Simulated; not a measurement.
# Na started on a Zn site and Na started on a Zn site, 4.55 Å apart on the ideal sites in wurtzite ZnO, 96 atoms, charge 0

Theory: DFT, PBEsol, PAW, plane waves.

Command:

```sh
dft run in.yaml --threads 8 --pin off --max-ram 118750MiB --runs-dir r --events-out ev --progress --plain --backend cuda --devices 0, --max-vram 170GiB
```

The input less its lattice and atoms:

```yaml
crystal:
  symmetry: { detect: false }
kpoints:
  mp_grid: { grid: [1, 1, 1], shift: [0.25, 0.25, 0.25] }
hamiltonian:
  xc: pbesol
scf:
  occupations: { method: fermi_dirac, width: 0.01 }
relax:
  f_tol: 0.03
  max_steps: 80
  escape_saddle: false
  adjacent_minimum: "off"
output:
  forces: true
  eigenvalues: true
  populations: true
```

Start:

```xyz
96
Lattice="9.6898 0.0000 0.0000 0.0000 11.1888 0.0000 0.0000 0.0000 10.4290" Properties=species:S:1:pos:R:3 pbc="T T T"
Zn    1.6049    0.9523    2.6389
Zn    1.6177    0.9524    7.8040
Zn    9.6653    3.7305    2.5888
Zn    0.0147    3.7098    7.8198
Zn    4.8251    0.9308    7.8655
Zn    3.2428    3.7629    2.5851
Zn    3.2226    3.7376    7.7841
Zn    1.6267    6.5414    2.5724
Zn    1.5848    6.5456    7.8373
Zn    9.6762    9.3169    2.6007
Zn    9.6417    9.3421    7.7871
Zn    8.1037    0.9290    2.5996
Zn    8.0890    0.9274    7.8157
Zn    6.4513    3.7138    2.6034
Zn    6.4540    3.7325    7.8022
Zn    4.8440    6.5467    2.6202
Zn    4.8274    6.5169    7.8007
Zn    3.2332    9.3282    2.6231
Zn    3.2328    9.3225    7.7998
Zn    8.0922    6.5400    2.6025
Zn    8.0503    6.5155    7.8290
Zn    6.4415    9.3208    2.6068
Zn    6.4456    9.3305    7.8106
Zn    9.6810    1.8671    5.1996
Zn    0.0068    1.8833   10.4178
Zn    3.2234    1.8687    5.2303
Zn    3.2459    1.8701   10.4235
Zn    1.6305    4.6720    5.2053
Zn    1.5920    4.6511   10.3815
Zn    9.6649    7.4285    5.1847
Zn    0.0357    7.4314   10.4153
Zn    6.4471    1.8596    5.1989
Zn    6.4601    1.8468    0.0355
Zn    4.8689    4.6902    0.0165
Zn    3.2266    7.4517    5.2298
Zn    3.2315    7.4531   10.4035
Zn    1.6373   10.2425    5.2015
Zn    1.6014   10.2705   10.3962
Zn    8.0677    4.6542    5.2196
Zn    8.0469    4.6563    0.0115
Zn    6.4325    7.4480    5.2107
Zn    6.4912    7.4366    0.0249
Zn    4.8489   10.2711    5.2373
Zn    4.8408   10.2760   10.4068
Zn    8.0390   10.2558    5.1846
Zn    8.0664   10.2918   10.4090
Na    4.8144    0.9541    2.6042
Na    4.8391    4.6509    5.2095
O     0.0008    1.8551    1.9605
O     9.6895    1.8821    7.1558
O     3.2333    1.8353    1.9820
O     3.2375    1.8461    7.1824
O     1.6182    4.6566    1.9717
O     1.5993    4.7010    7.1656
O     0.0225    7.4734    1.9718
O     9.6701    7.4458    7.2003
O     6.4253    1.8765    1.9613
O     6.4709    1.8352    7.2048
O     4.8364    4.6789    1.9496
O     4.8556    4.6397    7.1603
O     3.2587    7.4526    1.9785
O     3.2397    7.4677    7.1535
O     1.6098   10.2102    1.9680
O     1.6235   10.2607    7.1856
O     8.0741    4.6808    1.9944
O     8.0979    4.6761    7.1853
O     6.4660    7.4747    1.9957
O     6.4490    7.4666    7.2200
O     4.8714   10.2481    1.9532
O     4.8474   10.2371    7.1672
O     8.0663   10.2813    1.9633
O     8.0563   10.2635    7.1214
O     1.5709    0.9121    4.5711
O     1.6275    0.9249    9.7867
O     0.0085    3.7648    4.5550
O     9.6812    3.7162    9.7947
O     4.8452    0.9228    4.5998
O     4.8814    0.9378    9.8187
O     3.2312    3.7166    4.5727
O     3.2421    3.7067    9.7545
O     1.6294    6.5489    4.5644
O     1.6240    6.5247    9.7988
O     0.0258    9.3494    4.5686
O     9.6863    9.3397    9.8117
O     8.0765    0.9423    4.6017
O     8.0416    0.9648    9.7571
O     6.4908    3.7135    4.5636
O     6.4358    3.7251    9.7827
O     4.8144    6.5367    4.6057
O     4.8461    6.5464    9.8160
O     3.2692    9.2881    4.5572
O     3.2179    9.3319    9.7362
O     8.0891    6.5321    4.5706
O     8.0935    6.5194    9.7698
O     6.4609    9.3189    4.5766
O     6.4546    9.3358    9.8076
```

Steps:

| step | energy less the first (eV) | largest force component (eV/Å) |
| --- | --- | --- |
| start | 0.000 | 2.565 |
| 1 | -1.282 | 1.535 |
| 2 | -2.256 | 0.084 |
| 3 | -2.267 | 0.020 |

End:

```xyz
96
Lattice="9.6898 0.0000 0.0000 0.0000 11.1888 0.0000 0.0000 0.0000 10.4290" Properties=species:S:1:pos:R:3 pbc="T T T"
Zn    1.6202    0.9436    2.5996
Zn    1.5975    0.9291    7.8081
Zn    9.6842    3.7250    2.5975
Zn    9.6880    3.7268    7.8105
Zn    4.8408    0.9356    7.7680
Zn    3.1957    3.7261    2.5728
Zn    3.2353    3.7431    7.8226
Zn    1.5941    6.5262    2.6185
Zn    1.6168    6.5250    7.8131
Zn    9.6837    9.3355    2.6054
Zn    9.6853    9.3220    7.8356
Zn    8.0638    0.9441    2.6013
Zn    8.0839    0.9325    7.8063
Zn    6.4870    3.7245    2.5739
Zn    6.4558    3.7441    7.8219
Zn    4.8408    6.5411    2.5815
Zn    4.8452    6.5336    7.8331
Zn    3.2277    9.2969    2.5952
Zn    3.2168    9.3222    7.8152
Zn    8.0847    6.5304    2.6205
Zn    8.0690    6.5265    7.8115
Zn    6.4500    9.3010    2.6006
Zn    6.4662    9.3253    7.8129
Zn    0.0034    1.8809    5.1838
Zn    0.0004    1.8627    0.0077
Zn    3.2068    1.8633    5.2173
Zn    3.2234    1.8607   10.3930
Zn    1.6210    4.6549    5.2065
Zn    1.6098    4.6630   10.4204
Zn    0.0028    7.4543    5.2251
Zn    0.0008    7.4566    0.0027
Zn    6.4753    1.8604    5.2133
Zn    6.4672    1.8610   10.3890
Zn    4.8467    4.6670   10.4085
Zn    3.2356    7.4791    5.2043
Zn    3.2196    7.4685   10.4249
Zn    1.6015   10.2519    5.2112
Zn    1.6157   10.2622    0.0052
Zn    8.0783    4.6560    5.2029
Zn    8.0811    4.6649   10.4225
Zn    6.4552    7.4847    5.2014
Zn    6.4725    7.4700   10.4240
Zn    4.8394   10.2480    5.2191
Zn    4.8459   10.2477   10.4120
Zn    8.0894   10.2570    5.2102
Zn    8.0743   10.2636    0.0047
Na    4.8458    0.9287    2.6190
Na    4.8473    4.6625    5.1746
O     9.6886    1.8647    1.9751
O     9.6880    1.8713    7.1621
O     3.0710    1.9443    1.8710
O     3.2016    1.8754    7.2145
O     1.5792    4.6947    1.9532
O     1.6082    4.6663    7.1840
O     9.6883    7.4761    1.9779
O     0.0004    7.4632    7.1953
O     6.6201    1.9465    1.8672
O     6.4808    1.8768    7.2133
O     4.8494    4.6644    1.9762
O     4.8460    4.6771    7.3669
O     3.1930    7.4294    1.9585
O     3.2265    7.4609    7.1835
O     1.6112   10.2527    1.9807
O     1.6017   10.2501    7.1837
O     8.1110    4.7019    1.9556
O     8.0835    4.6689    7.1820
O     6.4929    7.4372    1.9584
O     6.4633    7.4650    7.1826
O     4.8412   10.0519    1.8966
O     4.8414   10.2317    7.2104
O     8.0710   10.2557    1.9799
O     8.0839   10.2539    7.1830
O     1.5892    0.9026    4.5764
O     1.5904    0.9186    9.7716
O     0.0037    3.7380    4.5698
O     9.6881    3.7229    9.7834
O     4.8408    0.9326    4.8250
O     4.8410    0.9236    9.7640
O     3.0607    3.6281    4.4951
O     3.2179    3.7433    9.8031
O     1.6131    6.5323    4.5945
O     1.6069    6.5295    9.7847
O     9.6871    9.3075    4.5796
O     9.6870    9.3218    9.8068
O     8.0964    0.9121    4.5759
O     8.0947    0.9197    9.7699
O     6.6374    3.6264    4.4961
O     6.4714    3.7444    9.8018
O     4.8453    6.7390    4.4958
O     4.8448    6.5553    9.8233
O     3.2105    9.3491    4.5763
O     3.2077    9.3232    9.7790
O     8.0772    6.5359    4.5965
O     8.0814    6.5315    9.7835
O     6.4757    9.3595    4.5786
O     6.4784    9.3255    9.7772
```

The run converged.

Time: 5.3 s of wall time on one NVIDIA GB200 with 8 processor threads, on a host shared with other runs; peak host memory 2 GiB.

Question: How much energy did the relaxation gain, and which atom moved most?

Answer: 2.27 eV in 3 steps, from a start with small random displacements; atom 89 (O) moved 0.23 Å, the median atom 0.04 Å (drift of the whole cell removed).

The run had no spin, and a state with a moment may lie lower. The one k point has no symmetry partners, which can distort the end along one axis.
